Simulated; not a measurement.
Charge transition levels of Zn started on a Si site in β-Si3N4 (first site at 0.587, 0.384, 0.417 in fractions of the cell)

Supercell of 168 atoms (a = 15.249 Å, b = 15.249 Å, c = 8.731 Å, α = 90.00°, β = 90.00°, γ = 120.00°), the single k point (¼, ¼, ¼) without its symmetry partners, the program with PAW and plane waves, without spin–orbit coupling. Each charge state was relaxed with PBEsol; other functionals are single points on PBEsol atoms; where several starts ran, each row takes the lowest. The valence top and gap of the host come from its small cell on a dense mesh, with the band extrema sought between the mesh points, lined up by the mean potential. Energies hold the monopole and alignment terms (assumed dielectric constant 8) and put the Fermi level at the host's valence top.

PBEsol (host gap 4.19 eV):

```
charge  energy less that of q = −1 (eV)  moment (μB)  nearest atoms to the placed atom or the middle of the vacant sites (Å)
   −1*                            0.000          1.0                                          N 1.89, N 1.90, N 1.92, N 1.92
    −2                            0.838  0 (no spin)                                          N 1.91, N 1.91, N 1.92, N 1.93
```

(1) Where do the PBEsol transition levels lie? A level (q/q′) is [E(q′) − E(q)]/(q − q′).

HSE06 (host gap 5.76 eV):

```tsv
charge	energy less that of q = −1 (eV)	moment (μB)	nearest atoms to the placed atom or the middle of the vacant sites (Å)
−1	0.000	1.0	N 1.89, N 1.90, N 1.92, N 1.92
−2	1.400	0 (no spin)	N 1.91, N 1.91, N 1.92, N 1.93
```

(2) Where do the HSE06 transition levels lie? A level (q/q′) is [E(q′) − E(q)]/(q − q′).

(3) By HSE06 the formation energies against the elements at the valence top are 7.73 eV (q = −1), 9.12 eV (q = −2). Which of these states is stable with the Fermi level 2.88 eV above the valence top?

* the charge sits partly or wholly in a band of the host, so this cell can't place a level with this state, and a match or miss with it says little.

Semilocal functionals tend to spread a hole or an electron that a hybrid traps, and a hybrid on PBEsol atoms lacks the distortion that traps it.

By PBEsol the host's top filled band at this k point lies 0.20 eV below the valence top and its lowest empty band 0.36 eV above the conduction edge. A charge in those bands shifts the levels by as much, and the point-charge term doesn't apply to it.

Results:

(1) Among the charges computed, from the valence top: (−1/−2) at 0.84 eV (with a starred state).

(2) Among the charges computed, from the valence top: (−1/−2) at 1.40 eV.

(3) E(q) + q·E_F gives 4.85 eV (q = −1), 3.36 eV (q = −2), so q = −2 (charges beyond the list could lie lower).

With HSE06, the second acceptor level of Zn on the Si site lies 1.40 eV above the valence top, in the lower part of the gap but far too deep for ready thermal ionisation. Zn brings two valence electrons where Si brings four, so q = −2 completes the bonding to nitrogen and q = −1 leaves one hole, in keeping with its moment. As the Zn 3d shell is full and deep, the hole probably has mainly N 2p character. The weaker attraction of divalent Zn raises these nitrogen states above the valence band.

The Zn–N distances hardly change between the two charges, which suggests a hole spread over several nitrogen atoms in the relaxed structure. If the hole instead settled on one nitrogen with its own distortion, q = −1 would gain energy and the level would move further from the valence top. With the Fermi level at 2.88 eV, q = −2 is clearly favoured over q = −1. The first acceptor level, which would involve the neutral state, remains undetermined.

Wall-clock times, where recorded: PBEsol single point (5 runs, 2 to 168 atoms), 1.5 to 51 s each on 7 to 8 threads, plus one NVIDIA GB300 GPU for 3 of the runs; PBEsol relaxation (2 runs, 168 atoms), 25 to 31 s each on one NVIDIA GB300 GPU, with 8 threads; HSE06 single point (6 runs, 2 to 168 atoms), 7 s to 28 min each on 2 to 8 threads, plus one NVIDIA GB300 GPU for 4 of the runs. They ran on 2 to 8 threads of Arm Neoverse V2 (where recorded), plus one NVIDIA GB300 GPU for 9 of the runs. The times give a sense of scale, and aren't a controlled comparison. Some machines were shared, and the program was a development build.
